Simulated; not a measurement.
Theory: DFT PBE, scalar-relativistic, plane waves, PAW. Settings: cutoff 420 eV, Γ-centred meshes spaced at most about 0.3 Å⁻¹, and about 0.25 Å⁻¹ or finer for metals (2π included), Gaussian smearing. No spin polarisation in the final relaxations.

All energies are static (0 K, no zero-point motion). All come from trial cells, and lower structures may exist.

Question: Which of these relaxed structures of BaBCl3 is the lowest in energy?
1. Space group P-4m2 (No. 115), tetragonal, a = 4.138 Å, c = 11.823 Å. Ba has 4 Cl at 2.85 Å; B is surrounded by 4 Cl at 2.93 Å (long contacts); around Cl on a site of symmetry 2mm lie 2 Ba at 2.85 Å; Cl on a site of symmetry -4m2 has 4 B at 2.93 Å (long contacts).
2. Space group Pm-3m (No. 221), cubic, a = 4.896 Å. Around Ba lie 12 Cl at 3.46 Å; B is surrounded by 6 Cl at 2.45 Å; Cl is surrounded by 2 B at 2.45 Å, 4 Ba at 3.46 Å and 8 Cl at 3.46 Å.
3. Space group Pm-3m (No. 221), cubic, a = 5.961 Å. Around Ba lie 6 Cl at 2.98 Å; B is surrounded by 12 Cl at 4.22 Å (long contacts); Cl has 2 Ba at 2.98 Å, 4 B at 4.22 Å and 8 Cl at 4.22 Å.
4. Space group P6/mmm (No. 191), hexagonal, a = 6.271 Å, c = 6.352 Å. Ba is surrounded by 6 Cl at 3.14 Å and 2 B at 3.18 Å; B has 2 Ba at 3.18 Å; around Cl lie 4 Cl at 3.14 Å and 2 Ba at 3.14 Å.

Answer: 2. It has the cubic perovskite type, space group Pm-3m (No. 221); the next, 1, with space group P-4m2 (No. 115), lies 0.40 eV/atom higher. Counting Cl atoms around B and Ba (those within 1.25 times the shortest such distance or 1.15 times the sum of covalent radii; the shortest distance is added where it is long for a bond), the lowest has Ba 12, B 6 from 2.4 Å and the next has Ba 4, B 4 from 2.9 Å.

No dispersion correction is applied, so the spacing and binding between layers, chains or molecules are poorly described (P-4m2), and this can change margins and order among such cells. A magnetic state wasn't ruled out in cells without spin, among them P6/mmm. Cells relaxed within their symmetry can be saddle points. Some candidate types were left out of the draw beforehand, so a known form may be missing.

Time and hardware: 4 of the runs behind this (PBE cell relaxation; inputs of 5 atoms) needed 7.4 to 60 s of wall time each, on one thread of Intel Xeon 6975P-C (Granite Rapids). Launch command: `dft run input.yaml --threads 1 --pin off --max-ram 2560MiB --backend cpu --events-out ev --progress --plain --runs-dir out`. The hosts were shared, so the times are rough. The program was a development build.
